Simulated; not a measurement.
## Cs₃Tl₃N₂ under compression: one row to predict

The cell was found from a structure generator's guess, not taken from experiment.

Computed with an electronic-structure code, DFT PBE, scalar-relativistic, plane waves, PAW. The final run on the 8-atom cell used 420 eV, a Γ-centred 6×6×6 mesh, 0.10 eV smearing and no spin polarisation.

```
Cs Tl N
1.0
     4.00480    2.31217    6.41633
    -4.00480    2.31217    6.41633
     0.00000   -4.62435    6.41633
Cs Tl N
3 3 2
Direct
  0.50000 0.50000 0.00000
  0.00000 0.50000 0.50000
  0.50000 0.00000 0.50000
  0.00000 0.00000 0.50000
  0.50000 0.00000 0.00000
  0.00000 0.50000 0.00000
  0.47069 0.47069 0.47069
  0.52931 0.52931 0.52931
```

The cell was set to several volumes, with shape and atoms relaxed at each where symmetry leaves them free. Pressure is positive in compression, and energies count from the lowest row. No row has a gap on its mesh.

```
row  V (Å³/atom)  P (GPa)  ΔE (meV/atom)
  1       39.213     0.94           13.9
  2       40.550     0.64            7.4
  3       41.887        ?              ?
  4       43.224     0.19            0.8
  5       44.560     0.02            0.0
  6       45.897    -0.11            0.4
  7       47.234    -0.22            1.9
  8       49.016    -0.35            5.1
```

Question: Find B = −V·ΔP/ΔV from rows 4 and 6 and from rows 1 and 2, and from the two its slope B′ and its value B0 at zero pressure.

Answer: Rows 4 and 6 give −(43.224 + 45.897)/2 × (-0.11 − (0.19))/(45.897 − 43.224) = 5.0 GPa at a mean pressure of 0.04 GPa. Rows 1 and 2 give −(39.213 + 40.550)/2 × (0.64 − (0.94))/(40.550 − 39.213) = 8.9 GPa at a mean pressure of 0.79 GPa. So B′ = (8.9 − 5.0)/(0.79 − (0.04)) = 5.20 and B0 = 5.0 − 5.20 × (0.04) = 4.8 GPa. A third-order Birch–Murnaghan fit to all the energies gives B0 = 4.9 GPa and B′ = 5.5.

Question: Estimate the pressure and energy of row 3.

Answer: From row 5, V0 = 44.560 × (1 + (0.02)/4.8) = 44.746 Å³/atom. Murnaghan's form P = (B0/B′)·[(V0/V)^B′ − 1] gives (4.8/5.20) × [(44.746/41.887)^5.20 − 1] = 0.38 GPa; the computed pressure is 0.39 GPa, so the estimate is off by -0.01 GPa. The work of compression from row 4, with the mean of the two pressures, gives ΔE = 0.8 + (0.38 + 0.19)/2 × (43.224 − 41.887)/160.2 × 1000 = 3.2 meV/atom (1 eV/Å³ = 160.2 GPa); the computed value is 3.2 meV/atom.

Spin–orbit coupling, which can matter for Tl, is left out. All volumes keep the k mesh of the relaxed cell. With its atoms moved at random it went lower on a coarse mesh, which no converged run confirmed.

Wall times with 8 atoms in the input, where recorded: PBE cell relaxation (2 runs), 53 s to 3.5 min each; PBE fixed-volume relaxation (7 runs), 3.2 to 4.7 min each. They ran on one thread of Arm Neoverse V1. Launch command: `dft run input.yaml --threads 1 --pin off --max-ram 2560MiB --backend cpu --events-out ev --progress --plain --runs-dir out`. This isn't a like-for-like benchmark. The hosts were shared, and the program was a development build.
